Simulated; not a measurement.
input.yaml

```yaml
crystal:
  lattice:
    - [3.1018310105, 0.0, 0.0]
    - [-1.5509155052, 2.6862644533, 0.0]
    - [0.0, 0.0, 10.0872761317]
  atoms:
    - { symbol: Nb, position: [0.0, 0.0, 0.0] }
    - { symbol: "N", position: [0.6666666667, 0.3333333333, 0.125] }
    - { symbol: Nb, position: [0.3333333333, 0.6666666667, 0.25] }
    - { symbol: "N", position: [0.6666666667, 0.3333333333, 0.375] }
    - { symbol: Nb, position: [0.0, 0.0, 0.5] }
    - { symbol: "N", position: [0.3333333333, 0.6666666667, 0.625] }
    - { symbol: Nb, position: [0.6666666667, 0.3333333333, 0.75] }
    - { symbol: "N", position: [0.3333333333, 0.6666666667, 0.875] }
basis:
  ecutwfc: 420
kpoints:
  mp_grid: { grid: [12, 12, 5] }
hamiltonian:
  xc: pbesol
scf:
  occupations: { method: gaussian, width: 0.1 }
output:
  forces: true
  stress: true
  eigenvalues: true
  populations: true
relax:
  adjacent_minimum: "off"
  f_tol: 0.01
  max_steps: 45
  cell: { stress_tol: 0.05 }
```

Run as
```bash
dft run input.yaml --threads 1 --pin off --max-ram 2560MiB --backend cpu --events-out ev --progress --plain --runs-dir out
```

Level of theory: DFT PBEsol, scalar-relativistic, plane waves, PAW.

From the run's log, abridged:

```
Pseudopotentials: kind: paw
Pseudopotential: Nb, paw, valence charge 13, recommended cutoff 420 eV (normal)
Pseudopotential: N, paw, valence charge 5, recommended cutoff 420 eV (normal)
Functional definition: PBEsol
Crystal: 8 atoms, lattice volume = 84.051 Å³
Basis set: ecut = 420 eV, 1653 PW (Γ), exchange–correlation on 48×48×144 points (8 copies of the dense FFT grid, shifted against one another)
Bands: 44, of which v1, the nominal top of the filled ones, is band 36 counted from 1 (35 counted from 0)
Symmetry: 24 space group operations
Space group: P63/mmc (ITA 194), of the structure as read, at distance tolerance 4.4e-5 Å
k-points: 57 of 720
Initial density: superposition of atomic densities (neutral atoms: chi_scale 0, normalization atom), corrected by the library's trained network
Initial wavefunctions: pseudopotential atomic-orbital guess
Functional: x = pbesol(κ = 0.804, μ = 0.12345679), c = pbesol(β = 0.046)
SCF iter   1: F=—  HF=-19504.820662 eV  |F-HF|=—  |Δ(HF+E_count)|=         —  Δρ=1.60e-2  dr2=2.28e-1  ethr=1.77e-3  ⟨swp⟩=4.8  Hψ=9482  notcnv=0
SCF iter   2: F=—  HF=-19504.777695 eV  |F-HF|=—  |Δ(HF+E_count)|=   4.30e-2  Δρ=6.04e-3  dr2=3.33e-2  ethr=3.16e-4  ⟨swp⟩=1.6  Hψ=3231  notcnv=0  defer=6
SCF iter   3: F=—  HF=-19504.771349 eV  |F-HF|=—  |Δ(HF+E_count)|=   6.35e-3  Δρ=1.51e-3  dr2=1.62e-3  ethr=4.62e-5  ⟨swp⟩=2.0  Hψ=3301  notcnv=0  defer=7
SCF iter   4: F=—  HF=-19504.771172 eV  |F-HF|=—  |Δ(HF+E_count)|=   1.76e-4  Δρ=2.60e-4  dr2=3.80e-5  ethr=2.25e-6  ⟨swp⟩=2.0  Hψ=3221  notcnv=0  defer=7
SCF iter   5: F=—  HF=-19504.771214 eV  |F-HF|=—  |Δ(HF+E_count)|=   4.13e-5  Δρ=4.21e-5  dr2=1.73e-6  ethr=5.27e-8  ⟨swp⟩=2.0  Hψ=3595  notcnv=0  defer=65
SCF iter   6: F=-19504.771213 eV  HF=-19504.771213 eV  |F-HF|=4.17e-8  |Δ(HF+E_count)|=   2.02e-7  Δρ=7.95e-6  dr2=6.66e-8  ethr=1.39e-10  ⟨swp⟩=9.6  Hψ=10932  notcnv=0
SCF 1 converged in 6 iterations: F = -19504.771213 eV  dr2 = 6.66e-8
relax step   1: F+E_penalty+E_count = -19504.77121335 eV  Δ(F+E_penalty+E_count) = +0.000e0 eV  max|allowed force component| = 2.053e-1 eV/Å  Δτ_max = 0.0000 Å  P = +0.368 GPa  Ω = 84.051 Å³  (6 SCF iters, dr2 threshold 1.00e-7 eV, accepted)
Crystal: 8 atoms, lattice volume = 83.944 Å³
Basis set: ecut = 420 eV, 1631 PW (Γ), exchange–correlation on 48×48×144 points (8 copies of the dense FFT grid, shifted against one another)
Initial density: handed on by an earlier stage of this run
Initial wavefunctions: those handed on with the density
SCF iter   1: F=—  HF=-19505.157290 eV  |F-HF|=—  |Δ(HF+E_count)|=         —  Δρ=6.84e-3  dr2=3.68e-2  ethr=5.01e-5  ⟨swp⟩=1.4  Hψ=14653  notcnv=0
SCF iter   2: F=—  HF=-19505.150800 eV  |F-HF|=—  |Δ(HF+E_count)|=   6.49e-3  Δρ=4.11e-3  dr2=1.50e-2  ethr=5.01e-5  ⟨swp⟩=1.0  Hψ=2508  notcnv=0
SCF iter   3: F=—  HF=-19505.146235 eV  |F-HF|=—  |Δ(HF+E_count)|=   4.57e-3  Δρ=6.01e-4  dr2=1.97e-4  ethr=2.08e-5  ⟨swp⟩=2.6  Hψ=4038  notcnv=0
SCF iter   4: F=—  HF=-19505.146249 eV  |F-HF|=—  |Δ(HF+E_count)|=   1.47e-5  Δρ=1.07e-4  dr2=5.14e-6  ethr=2.73e-7  ⟨swp⟩=2.7  Hψ=4467  notcnv=0
SCF iter   5: F=-19505.146249 eV  HF=-19505.146249 eV  |F-HF|=5.71e-8  |Δ(HF+E_count)|=   6.78e-8  Δρ=2.22e-5  dr2=2.49e-7  ethr=7.14e-9  ⟨swp⟩=2.0  Hψ=3615  notcnv=0
SCF iter   6: F=-19505.146249 eV  HF=-19505.146249 eV  |F-HF|=4.71e-9  |Δ(HF+E_count)|=   1.74e-8  Δρ=4.07e-6  dr2=1.38e-8  ethr=3.45e-10  ⟨swp⟩=3.7  Hψ=9371  notcnv=0
SCF 2 converged in 6 iterations: F = -19505.146249 eV  dr2 = 1.38e-8
relax step   2: F+E_penalty+E_count = -19505.14624947 eV  Δ(F+E_penalty+E_count) = -3.750e-1 eV  max|allowed force component| = 4.393e-1 eV/Å  Δτ_max = 0.0039 Å  P = +0.072 GPa  Ω = 83.944 Å³  energy of the carried Pulay correction = +2.907e-4 eV  (6 SCF iters, dr2 threshold 8.00e-7 eV, accepted)
Crystal: 8 atoms, lattice volume = 83.741 Å³
Basis set: ecut = 420 eV, 1585 PW (Γ), exchange–correlation on 48×48×144 points (8 copies of the dense FFT grid, shifted against one another)
SCF iter   1: F=—  HF=-19505.224055 eV  |F-HF|=—  |Δ(HF+E_count)|=         —  Δρ=3.91e-3  dr2=9.92e-3  ethr=1.34e-5  ⟨swp⟩=1.7  Hψ=14021  notcnv=0
SCF iter   2: F=—  HF=-19505.222376 eV  |F-HF|=—  |Δ(HF+E_count)|=   1.68e-3  Δρ=2.35e-3  dr2=3.98e-3  ethr=1.34e-5  ⟨swp⟩=1.0  Hψ=2508  notcnv=0
SCF iter   3: F=—  HF=-19505.221218 eV  |F-HF|=—  |Δ(HF+E_count)|=   1.16e-3  Δρ=3.35e-4  dr2=6.41e-5  ethr=5.52e-6  ⟨swp⟩=2.7  Hψ=4170  notcnv=0
SCF iter   4: F=—  HF=-19505.221233 eV  |F-HF|=—  |Δ(HF+E_count)|=   1.53e-5  Δρ=9.03e-5  dr2=4.79e-6  ethr=8.90e-8  ⟨swp⟩=2.5  Hψ=3810  notcnv=0
SCF iter   5: F=-19505.221233 eV  HF=-19505.221233 eV  |F-HF|=2.73e-8  |Δ(HF+E_count)|=   5.96e-7  Δρ=1.46e-5  dr2=1.18e-7  ethr=6.65e-9  ⟨swp⟩=2.0  Hψ=3465  notcnv=0
SCF iter   6: F=-19505.221233 eV  HF=-19505.221233 eV  |F-HF|=2.08e-9  |Δ(HF+E_count)|=   4.78e-9  Δρ=2.19e-6  dr2=4.23e-9  ethr=1.63e-10  ⟨swp⟩=3.2  Hψ=8397  notcnv=0
SCF 3 converged in 6 iterations: F = -19505.221233 eV  dr2 = 4.23e-9
relax step   3: F+E_penalty+E_count = -19505.22123262 eV  Δ(F+E_penalty+E_count) = -7.498e-2 eV  max|allowed force component| = 4.090e-1 eV/Å  Δτ_max = 0.0137 Å  P = +0.499 GPa  Ω = 83.741 Å³  energy of the carried Pulay correction = +8.457e-4 eV  (6 SCF iters, dr2 threshold 8.00e-7 eV, accepted)
Crystal: 8 atoms, lattice volume = 84.530 Å³
Basis set: ecut = 420 eV, 1609 PW (Γ), exchange–correlation on 48×48×144 points (8 copies of the dense FFT grid, shifted against one another)
SCF iter   1: F=—  HF=-19505.227705 eV  |F-HF|=—  |Δ(HF+E_count)|=         —  Δρ=5.35e-3  dr2=3.56e-2  ethr=4.83e-5  ⟨swp⟩=1.4  Hψ=11932  notcnv=0
SCF iter   2: F=—  HF=-19505.223667 eV  |F-HF|=—  |Δ(HF+E_count)|=   4.04e-3  Δρ=3.02e-3  dr2=1.19e-2  ethr=4.83e-5  ⟨swp⟩=1.1  Hψ=2512  notcnv=0
SCF iter   3: F=—  HF=-19505.221554 eV  |F-HF|=—  |Δ(HF+E_count)|=   2.11e-3  Δρ=5.89e-4  dr2=4.06e-4  ethr=1.65e-5  ⟨swp⟩=1.5  Hψ=2770  notcnv=0
SCF iter   4: F=—  HF=-19505.221570 eV  |F-HF|=—  |Δ(HF+E_count)|=   1.64e-5  Δρ=1.94e-4  dr2=4.32e-5  ethr=5.63e-7  ⟨swp⟩=2.0  Hψ=3391  notcnv=0
SCF iter   5: F=—  HF=-19505.221561 eV  |F-HF|=—  |Δ(HF+E_count)|=   9.69e-6  Δρ=4.81e-5  dr2=1.74e-6  ethr=6.00e-8  ⟨swp⟩=2.4  Hψ=3628  notcnv=0
SCF iter   6: F=-19505.221560 eV  HF=-19505.221560 eV  |F-HF|=1.36e-8  |Δ(HF+E_count)|=   3.59e-7  Δρ=8.16e-6  dr2=4.29e-8  ethr=1.11e-9  ⟨swp⟩=6.6  Hψ=10034  notcnv=0
SCF 4 converged in 6 iterations: F = -19505.221560 eV  dr2 = 4.29e-8
relax step   4: F+E_penalty+E_count = -19505.22156023 eV  Δ(F+E_penalty+E_count) = -3.276e-4 eV  max|allowed force component| = 3.315e-1 eV/Å  Δτ_max = 0.0386 Å  P = -2.527 GPa  Ω = 84.530 Å³  energy of the carried Pulay correction = -1.305e-3 eV  (6 SCF iters, dr2 threshold 8.00e-7 eV, accepted)
Crystal: 8 atoms, lattice volume = 83.601 Å³
SCF iter   1: F=—  HF=-19505.242526 eV  |F-HF|=—  |Δ(HF+E_count)|=         —  Δρ=3.01e-3  dr2=9.70e-3  ethr=1.48e-5  ⟨swp⟩=2.4  Hψ=11127  notcnv=0
SCF iter   2: F=—  HF=-19505.241066 eV  |F-HF|=—  |Δ(HF+E_count)|=   1.46e-3  Δρ=1.38e-3  dr2=2.42e-3  ethr=1.35e-5  ⟨swp⟩=2.1  Hψ=2950  notcnv=0
SCF iter   3: F=—  HF=-19505.240638 eV  |F-HF|=—  |Δ(HF+E_count)|=   4.29e-4  Δρ=3.47e-4  dr2=1.63e-4  ethr=3.36e-6  ⟨swp⟩=2.0  Hψ=3032  notcnv=0
SCF iter   4: F=—  HF=-19505.240662 eV  |F-HF|=—  |Δ(HF+E_count)|=   2.47e-5  Δρ=7.15e-5  dr2=5.60e-6  ethr=2.26e-7  ⟨swp⟩=2.1  Hψ=3468  notcnv=0
SCF iter   5: F=-19505.240661 eV  HF=-19505.240661 eV  |F-HF|=1.36e-7  |Δ(HF+E_count)|=   1.29e-6  Δρ=1.66e-5  dr2=2.51e-7  ethr=7.77e-9  ⟨swp⟩=2.1  Hψ=3548  notcnv=0
SCF iter   6: F=-19505.240661 eV  HF=-19505.240661 eV  |F-HF|=2.39e-9  |Δ(HF+E_count)|=   3.76e-8  Δρ=2.86e-6  dr2=5.69e-9  ethr=3.49e-10  ⟨swp⟩=3.1  Hψ=8992  notcnv=0
SCF 5 converged in 6 iterations: F = -19505.240661 eV  dr2 = 5.69e-9
relax step   5: F+E_penalty+E_count = -19505.24066116 eV  Δ(F+E_penalty+E_count) = -1.910e-2 eV  max|allowed force component| = 2.549e-2 eV/Å  Δτ_max = 0.0156 Å  P = +1.044 GPa  Ω = 83.601 Å³  energy of the carried Pulay correction = +1.231e-3 eV  (6 SCF iters, dr2 threshold 8.00e-7 eV, accepted)
Crystal: 8 atoms, lattice volume = 83.899 Å³
SCF iter   1: F=—  HF=-19505.240779 eV  |F-HF|=—  |Δ(HF+E_count)|=         —  Δρ=8.02e-4  dr2=5.51e-4  ethr=8.50e-7  ⟨swp⟩=2.8  Hψ=11375  notcnv=0
SCF iter   2: F=—  HF=-19505.240725 eV  |F-HF|=—  |Δ(HF+E_count)|=   5.45e-5  Δρ=2.80e-4  dr2=6.56e-5  ethr=7.65e-7  ⟨swp⟩=2.0  Hψ=3221  notcnv=0
SCF iter   3: F=—  HF=-19505.240711 eV  |F-HF|=—  |Δ(HF+E_count)|=   1.36e-5  Δρ=8.07e-5  dr2=4.21e-6  ethr=9.11e-8  ⟨swp⟩=2.0  Hψ=3447  notcnv=0
SCF iter   4: F=-19505.240710 eV  HF=-19505.240710 eV  |F-HF|=4.06e-8  |Δ(HF+E_count)|=   8.38e-7  Δρ=1.00e-5  dr2=9.04e-8  ethr=5.85e-9  ⟨swp⟩=2.6  Hψ=4100  notcnv=0
SCF iter   5: F=-19505.240710 eV  HF=-19505.240710 eV  |F-HF|=2.19e-9  |Δ(HF+E_count)|=   1.55e-8  Δρ=2.00e-6  dr2=4.13e-9  ethr=1.26e-10  ⟨swp⟩=2.5  Hψ=4111  notcnv=0
SCF iter   6: F=-19505.240710 eV  HF=-19505.240710 eV  |F-HF|=1.02e-10  |Δ(HF+E_count)|=  5.28e-10  Δρ=5.23e-7  dr2=2.22e-10  ethr=5.74e-12  ⟨swp⟩=1.2  Hψ=6311  notcnv=0
SCF 6 converged in 6 iterations: F = -19505.240710 eV  dr2 = 2.22e-10
relax step   6: F+E_penalty+E_count = -19505.24071017 eV  Δ(F+E_penalty+E_count) = -4.901e-5 eV  max|allowed force component| = 7.779e-3 eV/Å  Δτ_max = 0.0017 Å  P = -0.178 GPa  Ω = 83.899 Å³  energy of the carried Pulay correction = +4.137e-4 eV  (6 SCF iters, dr2 threshold 8.00e-7 eV, accepted)
Crystal: 8 atoms, lattice volume = 83.856 Å³
SCF iter   1: F=—  HF=-19505.240813 eV  |F-HF|=—  |Δ(HF+E_count)|=         —  Δρ=1.28e-4  dr2=1.31e-5  ethr=1.87e-8  ⟨swp⟩=2.4  Hψ=11467  notcnv=0
SCF iter   2: F=—  HF=-19505.240864 eV  |F-HF|=—  |Δ(HF+E_count)|=   5.16e-5  Δρ=5.17e-5  dr2=2.04e-6  ethr=1.82e-8  ⟨swp⟩=2.0  Hψ=3218  notcnv=0
SCF iter   3: F=—  HF=-19505.240864 eV  |F-HF|=—  |Δ(HF+E_count)|=   4.52e-7  Δρ=1.57e-5  dr2=1.98e-7  ethr=2.83e-9  ⟨swp⟩=2.0  Hψ=3298  notcnv=0
SCF iter   4: F=-19505.240864 eV  HF=-19505.240864 eV  |F-HF|=3.17e-9  |Δ(HF+E_count)|=   4.91e-8  Δρ=2.56e-6  dr2=5.82e-9  ethr=2.75e-10  ⟨swp⟩=2.1  Hψ=3463  notcnv=0
SCF iter   5: F=-19505.240864 eV  HF=-19505.240864 eV  |F-HF|=1.31e-10  |Δ(HF+E_count)|=   1.55e-9  Δρ=5.57e-7  dr2=2.29e-10  ethr=8.08e-12  ⟨swp⟩=2.0  Hψ=3673  notcnv=0
SCF iter   6: F=-19505.240864 eV  HF=-19505.240864 eV  |F-HF|=3.64e-12  |Δ(HF+E_count)|=  2.55e-11  Δρ=7.92e-8  dr2=4.05e-12  ethr=1.00e-12  ⟨swp⟩=1.0  Hψ=6471  notcnv=0
SCF 7 converged in 6 iterations: F = -19505.240864 eV  dr2 = 4.05e-12
relax step   7: F+E_penalty+E_count = -19505.24086367 eV  Δ(F+E_penalty+E_count) = -1.535e-4 eV  max|allowed force component| = 3.393e-5 eV/Å  Δτ_max = 0.0004 Å  P = -0.003 GPa  Ω = 83.856 Å³  energy of the carried Pulay correction = +5.321e-4 eV  (6 SCF iters, dr2 threshold 9.85e-8 eV, accepted)
Basis set: ecut = 420 eV, 1609 PW (Γ), exchange–correlation on 40×40×150 points (8 copies of the dense FFT grid, shifted against one another)
Initial wavefunctions: pseudopotential atomic-orbital guess (no wavefunctions were taken with the density)
SCF iter   1: F=—  HF=-19505.257232 eV  |F-HF|=—  |Δ(HF+E_count)|=         —  Δρ=6.17e-4  dr2=3.69e-5  ethr=5.18e-8  ⟨swp⟩=3.4  Hψ=16623  notcnv=0
SCF iter   2: F=—  HF=-19505.257288 eV  |F-HF|=—  |Δ(HF+E_count)|=   5.63e-5  Δρ=3.24e-4  dr2=8.71e-6  ethr=5.12e-8  ⟨swp⟩=2.2  Hψ=3121  notcnv=0
SCF iter   3: F=—  HF=-19505.257313 eV  |F-HF|=—  |Δ(HF+E_count)|=   2.49e-5  Δρ=3.28e-5  dr2=1.29e-7  ethr=1.21e-8  ⟨swp⟩=2.0  Hψ=3441  notcnv=0
SCF iter   4: F=—  HF=-19505.257311 eV  |F-HF|=—  |Δ(HF+E_count)|=   1.54e-6  Δρ=3.24e-6  dr2=6.56e-9  ethr=1.79e-10  ⟨swp⟩=2.0  Hψ=3560  notcnv=0
SCF iter   5: F=—  HF=-19505.257311 eV  |F-HF|=—  |Δ(HF+E_count)|=  1.78e-10  Δρ=4.61e-7  dr2=2.23e-10  ethr=9.11e-12  ⟨swp⟩=2.6  Hψ=4190  notcnv=0
SCF iter   6: F=-19505.257311 eV  HF=-19505.257311 eV  |F-HF|=0.00e0  |Δ(HF+E_count)|=  5.82e-11  Δρ=8.00e-8  dr2=3.33e-12  ethr=1.00e-12  ⟨swp⟩=4.2  Hψ=7901  notcnv=0
SCF 8 converged in 6 iterations: F = -19505.257311 eV  dr2 = 3.33e-12
Crystal: 8 atoms, lattice volume = 83.903 Å³
SCF iter   1: F=—  HF=-19505.257800 eV  |F-HF|=—  |Δ(HF+E_count)|=         —  Δρ=4.07e-4  dr2=1.54e-4  ethr=2.02e-7  ⟨swp⟩=3.3  Hψ=12100  notcnv=0
SCF iter   2: F=—  HF=-19505.257778 eV  |F-HF|=—  |Δ(HF+E_count)|=   2.18e-5  Δρ=2.22e-4  dr2=4.69e-5  ethr=2.02e-7  ⟨swp⟩=1.7  Hψ=2842  notcnv=0
SCF iter   3: F=—  HF=-19505.257766 eV  |F-HF|=—  |Δ(HF+E_count)|=   1.25e-5  Δρ=5.87e-5  dr2=3.91e-6  ethr=6.51e-8  ⟨swp⟩=2.4  Hψ=3534  notcnv=0
SCF iter   4: F=-19505.257765 eV  HF=-19505.257765 eV  |F-HF|=4.42e-8  |Δ(HF+E_count)|=   1.03e-6  Δρ=1.51e-5  dr2=1.34e-7  ethr=5.43e-9  ⟨swp⟩=2.0  Hψ=3472  notcnv=0
SCF iter   5: F=-19505.257765 eV  HF=-19505.257765 eV  |F-HF|=2.88e-9  |Δ(HF+E_count)|=   1.65e-8  Δρ=2.89e-6  dr2=5.25e-9  ethr=1.86e-10  ⟨swp⟩=2.5  Hψ=4087  notcnv=0
SCF iter   6: F=-19505.257765 eV  HF=-19505.257765 eV  |F-HF|=2.55e-11  |Δ(HF+E_count)|=  2.58e-10  Δρ=3.05e-7  dr2=7.10e-11  ethr=7.29e-12  ⟨swp⟩=1.4  Hψ=6562  notcnv=0
SCF 9 converged in 6 iterations: F = -19505.257765 eV  dr2 = 7.10e-11
relax step   9: F+E_penalty+E_count = -19505.25776460 eV  Δ(F+E_penalty+E_count) = -4.532e-4 eV  max|allowed force component| = 1.869e-3 eV/Å  Δτ_max = 0.0009 Å  P = +0.005 GPa  Ω = 83.903 Å³  energy of the carried Pulay correction = -1.280e-4 eV  (6 SCF iters, dr2 threshold 8.00e-7 eV, accepted)
SCF iter   1: F=—  HF=-19505.257899 eV  |F-HF|=—  |Δ(HF+E_count)|=         —  Δρ=1.32e-5  dr2=1.41e-8  ethr=2.10e-8  ⟨swp⟩=3.5  Hψ=17061  notcnv=0
SCF iter   2: F=—  HF=-19505.257904 eV  |F-HF|=—  |Δ(HF+E_count)|=   5.80e-6  Δρ=7.02e-6  dr2=3.77e-9  ethr=1.96e-11  ⟨swp⟩=2.1  Hψ=4450  notcnv=0
SCF iter   3: F=-19505.257904 eV  HF=-19505.257904 eV  |F-HF|=2.55e-11  |Δ(HF+E_count)|=   1.10e-8  Δρ=3.53e-7  dr2=1.68e-11  ethr=5.24e-12  ⟨swp⟩=2.0  Hψ=3481  notcnv=0
SCF iter   4: F=-19505.257904 eV  HF=-19505.257904 eV  |F-HF|=0.00e0  |Δ(HF+E_count)|=  2.91e-11  Δρ=7.72e-8  dr2=1.57e-12  ethr=1.00e-12  ⟨swp⟩=1.0  Hψ=2508  notcnv=0
SCF iter   5: F=-19505.257904 eV  HF=-19505.257904 eV  |F-HF|=7.28e-12  |Δ(HF+E_count)|=  3.64e-12  Δρ=1.40e-8  dr2=1.39e-13  ethr=1.00e-12  ⟨swp⟩=1.0  Hψ=2508  notcnv=0
SCF iter   6: F=-19505.257904 eV  HF=-19505.257904 eV  |F-HF|=3.64e-12  |Δ(HF+E_count)|=  3.64e-12  Δρ=5.07e-9  dr2=1.83e-14  ethr=1.00e-12  ⟨swp⟩=1.0  Hψ=2508  notcnv=0
SCF iter   7: F=-19505.257904 eV  HF=-19505.257904 eV  |F-HF|=0.00e0  |Δ(HF+E_count)|=  3.64e-12  Δρ=2.57e-9  dr2=6.67e-15  ethr=1.00e-12  ⟨swp⟩=2.1  Hψ=5502  notcnv=0
SCF 10 converged in 7 iterations: F = -19505.257904 eV  dr2 = 6.67e-15
SCF converged after 7 iterations
Free energy (F): -19505.257904 eV
Harris-Foulkes:  -19505.257904 eV  (|F-HF|=0.00e0)
Internal energy: -19505.237959 eV  (E = F + TS)
E sigma→0 (E₀):  -19505.247932 eV
Entropy (-TS):   -0.019945 eV (-2.493 meV/atom)
Fermi energy:    20.486980 eV
--- Per-component energies (eV) ---
  E_band       = -31.390045
  E_kinetic    = 2115.383143
  E_local      = -2866.328147  (includes V_loc(G=0)·N_el)
  E_nonlocal   = 661.903111
  E_hartree    = 864.949247
  E_xc         = -943.251773
  E_vxc        = -1163.901401  (∫ρ·V_xc dr)
  E_paw        = -12558.665772  (= ΣΔE_a)
  E_vpaw       = -508.345643  (= ΣTr[D̂ρ^β])
  E_aug_tail   = 0.000396  (compensation charges beyond the density's cutoff)
  E_ewald      = -6780.095396
  E_core_change = 0.867231  (= ΣΔE_core)
  E_smearing   = -0.019945  (= −TS)
--- Forces (eV/Å), atoms counted from 1 ---
  atom   1  Nb     0.00000000     0.00000000     0.00000000
  atom   2  N      0.00000000     0.00000000     0.00192180
  atom   3  Nb     0.00000000     0.00000000     0.00000000
  atom   4  N      0.00000000     0.00000000    -0.00192180
  atom   5  Nb     0.00000000     0.00000000     0.00000000
  atom   6  N      0.00000000     0.00000000     0.00192180
  atom   7  Nb     0.00000000     0.00000000     0.00000000
  atom   8  N      0.00000000     0.00000000    -0.00192180
--- Stress (GPa, compression-positive) ---
        0.013606       0.000000       0.000000
        0.000000       0.013606       0.000000
        0.000000       0.000000      -0.004979
  P = ⅓ Tr σ = 0.0074 GPa (0.074 kbar)
--- Band table (eV; the first three rows and the last of 57) ---
  k-point 0: bands = ["-35.5748", "-35.5439", "-35.5064", "-35.4750", "-12.3347", "-11.9651", "-11.8255", "-11.4195", "-11.1776", "-11.1776", "-11.1585", "-11.1585", "-11.1506", "-11.1506", "-11.1314", "-11.1314", "2.9791", "3.9917", "4.2904", "5.5649", "11.4520", "13.4128", "13.8354", "14.6040", "14.6040", "15.0805", "15.0805", "15.6768", "15.6768", "16.6025", "16.6025", "17.4134", "17.5603", "19.1482", "19.1482", "20.0957", "20.3017", "20.3017", "20.4449", "20.9130", "20.9130", "21.4102", "21.4348", "21.4348"]
  k-point 1: bands = ["-35.5728", "-35.5487", "-35.5016", "-35.4771", "-12.3145", "-12.0494", "-11.7377", "-11.4433", "-11.1765", "-11.1765", "-11.1626", "-11.1626", "-11.1464", "-11.1464", "-11.1325", "-11.1325", "3.0322", "3.7405", "4.5638", "5.4834", "11.5605", "12.9135", "14.3961", "14.6331", "14.6331", "14.9974", "14.9974", "15.7918", "15.7918", "16.5144", "16.5144", "16.7336", "18.1803", "19.2805", "19.2805", "19.8019", "20.3040", "20.3040", "20.6872", "20.7426", "20.7426", "21.2837", "21.2837", "21.3645"]
  k-point 2: bands = ["-35.5669", "-35.5581", "-35.4920", "-35.4831", "-12.2555", "-12.1633", "-11.6148", "-11.5114", "-11.1734", "-11.1734", "-11.1685", "-11.1685", "-11.1405", "-11.1405", "-11.1356", "-11.1356", "3.1872", "3.4314", "4.9334", "5.2580", "11.8686", "12.3357", "14.7176", "14.7176", "14.8479", "14.8479", "15.1606", "15.9509", "16.0330", "16.0330", "16.2972", "16.2972", "18.7938", "19.3338", "19.6219", "19.6219", "20.0509", "20.0509", "20.7272", "20.7272", "20.9832", "20.9832", "20.9894", "21.2232"]
  k-point 56: bands = ["-35.3796", "-35.3796", "-35.3435", "-35.3435", "-12.0787", "-12.0787", "-11.9210", "-11.9210", "-11.9122", "-11.8826", "-11.8771", "-11.8771", "-11.5922", "-11.5922", "-11.4926", "-11.4607", "4.6282", "4.6282", "4.9856", "4.9856", "12.5196", "12.7864", "13.0905", "13.0905", "13.7257", "13.7257", "14.5305", "14.5305", "14.6253", "14.8868", "14.8868", "15.0128", "19.5506", "19.6029", "20.7762", "20.7762", "21.0469", "21.0469", "22.2199", "22.2449", "22.2449", "22.3681", "24.1604", "24.1604"]
--- Relaxed structure (8 steps of the walk, 8 accepted, 2 SCFs on fresh bases) ---
  F+E_penalty+E_count = -19505.25790431 eV   max|allowed force component| = 1.922e-3 eV/Å   (the final SCF, on the basis selected at the relaxed cell)
  cell:  # Å, volume = 83.9031 Å³
    - [2.98124002, 0.0, 0.0]
    - [-1.49062001, 2.58182959, 0.0]
    - [0.0, 0.0, 10.90068113]
  atoms:
    - { symbol: Nb, position: [0.0, 0.0, 0.0] }
    - { symbol: N, position: [0.66666666, 0.33333333, 0.12821853] }
    - { symbol: Nb, position: [0.33333333, 0.66666666, 0.25] }
    - { symbol: N, position: [0.66666666, 0.33333333, 0.37178146] }
    - { symbol: Nb, position: [0.0, 0.0, 0.5] }
    - { symbol: N, position: [0.33333333, 0.66666666, 0.62821853] }
    - { symbol: Nb, position: [0.66666666, 0.33333333, 0.74999999] }
    - { symbol: N, position: [0.33333333, 0.66666666, 0.87178146] }
--- Löwdin populations: 8 sites ---
  site symbol q [e]
     0     Nb     12.3706
     1      N      5.5852
     2     Nb     12.3181
     3      N      5.5852
     4     Nb     12.3706
     5      N      5.5852
     6     Nb     12.3181
     7      N      5.5852
  spilling = 0.003916 (of n_electrons = 72.000000)
```

The relaxation met its thresholds.

The run took 2.2 min on 1 thread of Arm Neoverse V1, on a shared host, peak memory 0.45 GiB.